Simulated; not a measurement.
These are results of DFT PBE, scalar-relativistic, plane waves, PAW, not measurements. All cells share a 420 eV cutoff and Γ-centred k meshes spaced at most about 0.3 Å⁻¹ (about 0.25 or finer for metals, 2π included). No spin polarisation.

Temperature and zero-point effects are left out.

Two relaxed structures of GeP5:

A.

```xyz
6
Lattice="-2.3728 2.3728 4.8451 2.3728 -2.3728 4.8451 2.3728 2.3728 -4.8451" Properties=species:S:1:pos:R:3 pbc="T T T"
Ge    0.0000    0.0000    0.0000
P     2.3728    0.0000    3.4752
P     0.0000    2.3728    3.4752
P     0.0000    2.3728    1.3699
P     2.3728    0.0000    1.3699
P     0.0000    0.0000    4.8451
```

B.

```xyz
6
Lattice="6.1412 0.0000 0.0000 -3.0706 5.3184 0.0000 0.0000 0.0000 3.1961" Properties=species:S:1:pos:R:3 pbc="T T T"
Ge    0.0000    0.0000    0.0000
P     3.0706    0.0000    0.0000
P    -1.5353    2.6592    0.0000
P     1.5353    2.6592    0.0000
P     0.0000    3.5456    1.5980
P     3.0706    1.7728    1.5980
```

Question: Which would you expect to be lower, and how large is the difference?

Answer: B is lower, by 99 meV/atom. A has space group I4/mmm (No. 139), 18.2 Å³/atom and no gap on its mesh; B has space group P6/mmm (No. 191), 17.4 Å³/atom and no gap. Counting P atoms around Ge (those within 1.25 times the shortest such distance or 1.15 times the sum of covalent radii, 1.27 where that leaves under three; a plus sign parts nearer from farther groups; the shortest distance is added where it exceeds 1.18 times the sum of covalent radii), A has Ge 8+4 from 2.7 Å and B has Ge 6 from 3.1 Å. A holds P–P pairs (shortest 2.11 Å); B holds P–P bonds in all directions (shortest 2.39 Å). The denser one is the lower, and pressure would at first widen the difference. Even the lower one lies +0.43 eV/atom against the reference forms of the elements (uncorrected), so neither is stable at this level. In A, Ge is surrounded by 8 P at 2.74 Å and 4 P at 3.36 Å; around P on a site of symmetry 2mm lie 1 P at 2.11 Å, 3 P at 2.74 Å and 2 Ge at 2.74 Å; P on a site of symmetry 4/mmm has 8 P at 2.74 Å and 4 Ge at 3.36 Å. In B, Ge is surrounded by 6 P at 3.07 Å and 2 Ge at 3.20 Å; around P on a site of symmetry mmm lie 4 P at 2.39 Å, 6 P at 3.07–3.20 Å and 2 Ge at 3.07 Å; P on a site of symmetry -6m2 is surrounded by 6 P at 2.39 Å. Both come from invented guesses.

In I4/mmm, P6/mmm an odd number of electrons in the primitive cell allows no gap without spin; a larger cell or a magnetic state could open one. Cells relaxed within their symmetry can be saddle points.
